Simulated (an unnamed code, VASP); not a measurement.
Mn: VASP beside the unnamed code

```xyz
2
Lattice="0.0000 2.3748 2.3748 2.3748 0.0000 2.3748 2.3748 2.3748 0.0000" Properties=species:S:1:pos:R:3 pbc="T T T"
Mn    0.5937    0.5937    0.5937
Mn    4.1559    4.1559    4.1559
```

Alike in both runs: task single point; functional PBEsol; k mesh 13 × 13 × 13; occupations fermi-dirac, width 0.1 eV; no spin polarisation.

```csv
,VASP,unnamed code
version,VASP 6.6.1,unnamed code
potentials or method,"VASP PAW PBE potentials, release 64 (Mn_pv)","plane waves (420 eV) with PAW, scalar-relativistic"
plane-wave cutoff (eV),520,420
valence electrons in the cell,26,30
```

|  | VASP | unnamed code | unnamed code less VASP |
| --- | --- | --- | --- |
| pressure (GPa) | 17.1 | 15.9 | -1.24 |

With one functional, cell and mesh, what is left measures potentials, basis and numerics. The two sets of potentials don't hold the same shells in valence. The unnamed code warned: «pseudo_functional_mismatch».

Caveats: so large a pressure means that the cell lies far from this level's equilibrium, or that cutoff or potentials fall short (VASP); the potentials were made for another functional, which shifts forces and pressure (VASP); the run has no spin polarisation. Spin polarisation is off, so any magnetic state and its effect on volume and gap are missing.
